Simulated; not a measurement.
All numbers below come from an electronic-structure code, DFT PBE, scalar-relativistic, plane waves, PAW. All cells share a 420 eV cutoff and Γ-centred k meshes spaced about 0.3 Å⁻¹ or finer (0.25 for metals, 2π included). No spin polarisation.

This relaxed SrZr2O3 cell comes from a structure search over trial cells.

```cif
data_structure
_symmetry_space_group_name_H-M 'P 1'
_symmetry_Int_Tables_number 1
_cell_length_a 6.4671
_cell_length_b 6.4671
_cell_length_c 6.4671
_cell_angle_alpha 150.055
_cell_angle_beta 140.484
_cell_angle_gamma 50.360
_cell_volume 85.51
loop_
_atom_site_label
_atom_site_type_symbol
_atom_site_fract_x
_atom_site_fract_y
_atom_site_fract_z
_atom_site_occupancy
Sr1 Sr 0.50000 0.00000 0.50000 1
Zr1 Zr 0.81820 0.31820 0.50000 1
Zr2 Zr 0.18180 0.68180 0.50000 1
O1 O 0.00000 0.50000 0.50000 1
O2 O 0.32923 0.32923 0.00000 1
O3 O 0.67077 0.67077 0.00000 1
```

Problem. Does it survive phonon and random-displacement tests?

Solution. As far as tested, yes. The phonons at Γ show no imaginary mode. (Phonon run: 12×12×12 k mesh, Gaussian smearing of 0.10 eV.) After random moves of the atoms it relaxes back. Other q points weren't tested. The optical modes at Γ run from 133 to 495 cm⁻¹. Sr has 8 O at 2.61–2.75 Å, 2 Sr at 3.34 Å, 8 Zr at 3.48 Å and 2 Zr at 3.72 Å; around Zr lie 3 O at 2.13–2.19 Å, 2 O at 2.40 Å, 6 Zr at 3.18–3.34 Å, 4 Sr at 3.48 Å and 1 Sr at 3.72 Å; around O on a site of symmetry mmm lie 2 Zr at 2.13 Å and 4 Sr at 2.75 Å; O on a site of symmetry mm2 is surrounded by 2 Zr at 2.19 Å, 2 Zr at 2.40 Å and 2 Sr at 2.61 Å.

Phonons of metals hang on the k mesh and the smearing.

Wall-clock times, where recorded: PBE cell relaxation (6 atoms), 2.8 min on one thread; PBE phonon run, 7.3 min on 3 threads. They ran on Intel Xeon 6975P-C (Granite Rapids). Launch command of the longer: `dft run input.yaml --threads 3 --pin off --max-ram 7680MiB --backend cpu --events-out ev --progress --plain --runs-dir out`. Each time covers all that its run computed. The hosts were shared, and the program was a development build.
